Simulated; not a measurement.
**GdZn (CsCl type): zero-pressure volume and bulk modulus with revPBE + D4**

One table from this session's results is given with a row withheld; the runs are named, their logs left out.

Computed with an electronic-structure code (DFT revPBE + D4 with U = 6 eV on Gd 4f, scalar-relativistic, plane waves, PAW, unless a step's input says otherwise).

1 further run of the same task is left out (set aside as unsound or not needed).

**The structure to begin with**

It takes space group Pm-3m (No. 221, cubic). The conventional cell has a = 3.618 Å, b = 3.618 Å, c = 3.618 Å, α = 90.00°, β = 90.00°, γ = 90.00°. Gd (site symmetry m-3m) has 8 Zn at 3.13 Å as nearest neighbours. Around Zn (site symmetry m-3m) lie 8 Gd at 3.13 Å.

Coordinates:

```cif
data_structure
_symmetry_space_group_name_H-M 'Pm-3m'
_symmetry_Int_Tables_number 221
_cell_length_a 3.6180
_cell_length_b 3.6180
_cell_length_c 3.6180
_cell_angle_alpha 90.000
_cell_angle_beta 90.000
_cell_angle_gamma 90.000
_cell_volume 47.36
loop_
_atom_site_label
_atom_site_type_symbol
_atom_site_symmetry_multiplicity
_atom_site_Wyckoff_symbol
_atom_site_fract_x
_atom_site_fract_y
_atom_site_fract_z
_atom_site_occupancy
Gd1 Gd 1 a 0.00000 0.00000 0.00000 1
Zn1 Zn 1 b 0.50000 0.50000 0.50000 1
```

At PBE+U (U_eff = 6 eV on Gd 4f), an earlier run found -0.40 GPa for this cell of 23.680 Å³/atom (8×8×8 mesh), metallic, moments in the atoms' spheres Gd 7.28 μB.

The first run:

Contents of input.yaml:

```yaml
crystal:
  lattice:
    - [3.6180013998, 0.0, 0.0]
    - [0.0, 3.6180013998, 0.0]
    - [0.0, 0.0, 3.6180013998]
  atoms:
    - { symbol: Gd, position: [0.0, 0.0, 0.0], spin: 8.01 }
    - { symbol: Zn, position: [0.5, 0.5, 0.5] }
basis:
  ecutwfc: 420
  ecutrho_ratio: 4
kpoints:
  mp_grid: { grid: [8, 8, 8] }
hamiltonian:
  xc: revpbe
  dispersion: d4
  hubbard: { sites: [{ species: Gd, l: f, u_eff: 6.0 }] }
scf:
  occupations: { method: gaussian, width: 0.05 }
  lower_state_search: "off"
output:
  forces: true
  stress: true
  eigenvalues: true
  populations: true
  hubbard: { sites: [{ species: Gd, l: f }] }
magnetization:
  spin_polarized: true
checkpoint:
  read: start.run
  write: ck
  compress: false
  write_wavefunctions: false
  write_every: 100000
```

start.run holds the state of a PBE+U run on this cell.

The run is started by

```console
$ dft run input.yaml --threads 4 --pin off --max-ram 6144MiB --backend cpu --events-out ev --progress --plain --runs-dir out
```

Steps of the session up to this table: At the given cell; Stepping to 23.419 Å³/atom; Stepping to 22.990 Å³/atom; Volume × 0.98 of the new zero; Volume × 1.02 of the new zero; Volume × 0.96 of the new zero; Volume × 1.04 of the new zero.

One of the session's tables, all rows but one given; the rest of the session is left out.

It belongs to the step «Energy and pressure against volume». 

| volume (Å³/atom) | energy (meV/atom) | pressure (GPa) |
| --- | --- | --- |
| 22.070 | 7.03 | 2.55 |
| 22.530 | ? | ? |
| 22.990 | 0.00 | -0.01 |
| 23.449 | 1.62 | -1.13 |
| 23.909 | 6.33 | -2.14 |

Q: Estimate the row for volume (Å³/atom) = 22.530 from the others.

Worked estimate for «energy (meV/atom)». A straight line through the neighbours (22.070, 7.03) and (22.990, 0.00) gives 7.03 + (0.00 − 7.03) × (22.530 − 22.070) / (22.990 − 22.070) = 3.51; a parabola fitted to 3 rows on both sides gives 1.80.

The run gave: energy (meV/atom): 1.69; pressure (GPa): 1.21. In «energy (meV/atom)» the line misses by +1.82 and the parabola by +0.11.

To keep in mind: Warnings in the runs' records: filled band counts differ across k points.

Cost: 8 of the runs behind this (inputs of 2 atoms) took 1.6 to 2.2 s of wall time each (median 2.1 s), on 4 threads of Intel Xeon Platinum 8488C (Sapphire Rapids). For example: PBE+U single point, 1.6 s. The hosts were shared with other jobs. The program was a development build.
